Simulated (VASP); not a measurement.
# LiH: parallel tempering

LiH, Fm-3m (no. 225), 16 atoms in the cell. PBE, parallel tempering; PAW potentials Li, H (PBE set).

Ensemble: parallel tempering; Temperatures (K): 800, 880, 968, 1065; Steps between swap attempts: 5.

## Input

01/INCAR:
```
GGA = PE
PREC = Normal
ENCUT = 250
EDIFF = 1e-05
NELMIN = 4
NELM = 60
ALGO = Normal
LREAL = Auto
LASPH = .TRUE.
ISMEAR = 0
SIGMA = 0.05
ISYM = 0
LWAVE = .FALSE.
LCHARG = .FALSE.
IBRION = 0
NSW = 400
POTIM = 0.5
ISIF = 2
RANDOM_SEED = 535774 0 0
MDALGO = 1
ANDERSEN_PROB = 0.1
IMAGES = 4
LTEMPER = .TRUE.
NTEMPER = 5
TEBEG = 800
TEEND = 800
```

02/INCAR:
```
GGA = PE
PREC = Normal
ENCUT = 250
EDIFF = 1e-05
NELMIN = 4
NELM = 60
ALGO = Normal
LREAL = Auto
LASPH = .TRUE.
ISMEAR = 0
SIGMA = 0.05
ISYM = 0
LWAVE = .FALSE.
LCHARG = .FALSE.
IBRION = 0
NSW = 400
POTIM = 0.5
ISIF = 2
RANDOM_SEED = 535775 0 0
MDALGO = 1
ANDERSEN_PROB = 0.1
IMAGES = 4
LTEMPER = .TRUE.
NTEMPER = 5
TEBEG = 880
TEEND = 880
```

03/INCAR:
```
GGA = PE
PREC = Normal
ENCUT = 250
EDIFF = 1e-05
NELMIN = 4
NELM = 60
ALGO = Normal
LREAL = Auto
LASPH = .TRUE.
ISMEAR = 0
SIGMA = 0.05
ISYM = 0
LWAVE = .FALSE.
LCHARG = .FALSE.
IBRION = 0
NSW = 400
POTIM = 0.5
ISIF = 2
RANDOM_SEED = 535776 0 0
MDALGO = 1
ANDERSEN_PROB = 0.1
IMAGES = 4
LTEMPER = .TRUE.
NTEMPER = 5
TEBEG = 968
TEEND = 968
```

04/INCAR:
```
GGA = PE
PREC = Normal
ENCUT = 250
EDIFF = 1e-05
NELMIN = 4
NELM = 60
ALGO = Normal
LREAL = Auto
LASPH = .TRUE.
ISMEAR = 0
SIGMA = 0.05
ISYM = 0
LWAVE = .FALSE.
LCHARG = .FALSE.
IBRION = 0
NSW = 400
POTIM = 0.5
ISIF = 2
RANDOM_SEED = 535777 0 0
MDALGO = 1
ANDERSEN_PROB = 0.1
IMAGES = 4
LTEMPER = .TRUE.
NTEMPER = 5
TEBEG = 1065
TEEND = 1065
```

INCAR:
```
ALGO = Normal ; ANDERSEN_PROB = 0.1
EDIFF = 1E-5 ; ENCUT = 250
GGA = PE ; IBRION = 0
IMAGES = 4 ; ISIF = 2
ISMEAR = 0 ; ISYM = 0
LASPH = T ; LCHARG = F
LREAL = Auto ; LTEMPER = T
LWAVE = F ; MDALGO = 1
NELM = 60 ; NELMIN = 4
NSW = 400 ; NTEMPER = 5
POTIM = 0.5 ; PREC = Normal
RANDOM_SEED = 535774 0 0 ; SIGMA = 0.05
TEBEG = 800 ; TEEND = 800
```

KPOINTS:
```
k-points
0
Monkhorst-Pack
  2 2 2
```

01/POSCAR:
```
LiH
1.0
    0.0000000000      4.0735000000      4.0735000000
    4.0735000000      0.0000000000      4.0735000000
    4.0735000000      4.0735000000      0.0000000000
Li H
8 8
Direct
    0.0000000000      0.0000000000      0.0000000000
    0.0000000000      0.0000000000      0.5000000000
    0.0000000000      0.5000000000      0.0000000000
    0.0000000000      0.5000000000      0.5000000000
    0.5000000000      0.0000000000      0.0000000000
    0.5000000000      0.0000000000      0.5000000000
    0.5000000000      0.5000000000      0.0000000000
    0.5000000000      0.5000000000      0.5000000000
    0.2500000000      0.2500000000      0.2500000000
    0.2500000000      0.2500000000      0.7500000000
    0.2500000000      0.7500000000      0.2500000000
    0.2500000000      0.7500000000      0.7500000000
    0.7500000000      0.2500000000      0.2500000000
    0.7500000000      0.2500000000      0.7500000000
    0.7500000000      0.7500000000      0.2500000000
    0.7500000000      0.7500000000      0.7500000000
```

02/POSCAR:
```
LiH
1.0
    0.0000000000      4.0735000000      4.0735000000
    4.0735000000      0.0000000000      4.0735000000
    4.0735000000      4.0735000000      0.0000000000
Li H
8 8
Direct
    0.0000000000      0.0000000000      0.0000000000
    0.0000000000      0.0000000000      0.5000000000
    0.0000000000      0.5000000000      0.0000000000
    0.0000000000      0.5000000000      0.5000000000
    0.5000000000      0.0000000000      0.0000000000
    0.5000000000      0.0000000000      0.5000000000
    0.5000000000      0.5000000000      0.0000000000
    0.5000000000      0.5000000000      0.5000000000
    0.2500000000      0.2500000000      0.2500000000
    0.2500000000      0.2500000000      0.7500000000
    0.2500000000      0.7500000000      0.2500000000
    0.2500000000      0.7500000000      0.7500000000
    0.7500000000      0.2500000000      0.2500000000
    0.7500000000      0.2500000000      0.7500000000
    0.7500000000      0.7500000000      0.2500000000
    0.7500000000      0.7500000000      0.7500000000
```

03/POSCAR:
```
LiH
1.0
    0.0000000000      4.0735000000      4.0735000000
    4.0735000000      0.0000000000      4.0735000000
    4.0735000000      4.0735000000      0.0000000000
Li H
8 8
Direct
    0.0000000000      0.0000000000      0.0000000000
    0.0000000000      0.0000000000      0.5000000000
    0.0000000000      0.5000000000      0.0000000000
    0.0000000000      0.5000000000      0.5000000000
    0.5000000000      0.0000000000      0.0000000000
    0.5000000000      0.0000000000      0.5000000000
    0.5000000000      0.5000000000      0.0000000000
    0.5000000000      0.5000000000      0.5000000000
    0.2500000000      0.2500000000      0.2500000000
    0.2500000000      0.2500000000      0.7500000000
    0.2500000000      0.7500000000      0.2500000000
    0.2500000000      0.7500000000      0.7500000000
    0.7500000000      0.2500000000      0.2500000000
    0.7500000000      0.2500000000      0.7500000000
    0.7500000000      0.7500000000      0.2500000000
    0.7500000000      0.7500000000      0.7500000000
```

04/POSCAR:
```
LiH
1.0
    0.0000000000      4.0735000000      4.0735000000
    4.0735000000      0.0000000000      4.0735000000
    4.0735000000      4.0735000000      0.0000000000
Li H
8 8
Direct
    0.0000000000      0.0000000000      0.0000000000
    0.0000000000      0.0000000000      0.5000000000
    0.0000000000      0.5000000000      0.0000000000
    0.0000000000      0.5000000000      0.5000000000
    0.5000000000      0.0000000000      0.0000000000
    0.5000000000      0.0000000000      0.5000000000
    0.5000000000      0.5000000000      0.0000000000
    0.5000000000      0.5000000000      0.5000000000
    0.2500000000      0.2500000000      0.2500000000
    0.2500000000      0.2500000000      0.7500000000
    0.2500000000      0.7500000000      0.2500000000
    0.2500000000      0.7500000000      0.7500000000
    0.7500000000      0.2500000000      0.2500000000
    0.7500000000      0.2500000000      0.7500000000
    0.7500000000      0.7500000000      0.2500000000
    0.7500000000      0.7500000000      0.7500000000
```

Commands:
```
cat potpaw_PBE.64/Li/POTCAR potpaw_PBE.64/H/POTCAR > POTCAR
mpirun -np 4 vasp_std > vasp.out
```

## Result

Mean potential energy by target temperature, over all images (they swap their temperatures):

| Target temperature (K) | Mean potential energy (eV/atom) |
|---|---|
| 800 | -2.9531 |
| 880 | -2.9449 |
| 968 | -2.9338 |
| 1065 | -2.9189 |

01/OSZICAR:
```
N       E                     dE             d eps       ncg     rms          rms(c)
DAV:   1    -0.207606062410E+02   -0.20761E+02   -0.33106E+03   544   0.382E+02
DAV:   2    -0.486487650709E+02   -0.27888E+02   -0.26631E+02   711   0.775E+01
DAV:   3    -0.502672349908E+02   -0.16185E+01   -0.16145E+01   759   0.190E+01
DAV:   4    -0.502796534521E+02   -0.12418E-01   -0.12416E-01   667   0.187E+00
DAV:   5    -0.502798316047E+02   -0.17815E-03   -0.17814E-03   738   0.220E-01    0.743E+00
DAV:   6    -0.491186599566E+02    0.11612E+01   -0.73779E-01   702   0.372E+00    0.387E+00
DAV:   7    -0.487223189010E+02    0.39634E+00   -0.97611E-01   583   0.453E+00    0.628E-01
DAV:   8    -0.487331958725E+02   -0.10877E-01   -0.21927E-02   575   0.862E-01    0.101E-01
DAV:   9    -0.487331442262E+02    0.51646E-04   -0.62352E-04   680   0.125E-01    0.190E-02
DAV:  10    -0.487331636888E+02   -0.19463E-04   -0.40167E-05   653   0.370E-02    0.968E-03
DAV:  11    -0.487331624176E+02    0.12712E-05   -0.19454E-06   322   0.609E-03
      1 T=   800. E= -.47182033E+02 F= -.48733162E+02 E0= -.48733162E+02  EK= 0.15511E+01 SP= 0.00E+00 SK= 0.00E+00
[... left out ...]
    371 T=   886. E= -.45657993E+02 F= -.47375183E+02 E0= -.47375183E+02  EK= 0.17172E+01 SP= 0.00E+00 SK= 0.00E+00
    399 T=   657. E= -.45805156E+02 F= -.47078553E+02 E0= -.47078553E+02  EK= 0.12734E+01 SP= 0.00E+00 SK= 0.00E+00
[... last step whole ...]
       N       E                     dE             d eps       ncg     rms          rms(c)
DAV:   1    -0.471471155873E+02   -0.68568E-01   -0.11636E-01   573   0.222E+00    0.780E-02
DAV:   2    -0.471474039640E+02   -0.28838E-03   -0.43967E-03   664   0.389E-01    0.504E-02
DAV:   3    -0.471473405447E+02    0.63419E-04   -0.12685E-04   750   0.589E-02    0.872E-03
DAV:   4    -0.471473420482E+02   -0.15035E-05   -0.24757E-05   608   0.268E-02
    400 T=   693. E= -.45803558E+02 F= -.47147342E+02 E0= -.47147342E+02  EK= 0.13438E+01 SP= 0.00E+00 SK= 0.00E+00
```

Limits: 200 fs of 16 atoms are too short for converged averages; the cell is only 4.7 Å across, so each atom moves in step with near copies of itself.

VASP 6.6.1 took 1519 s on 4 cores (Intel Xeon 6975P-C (Granite Rapids)), a shared host.
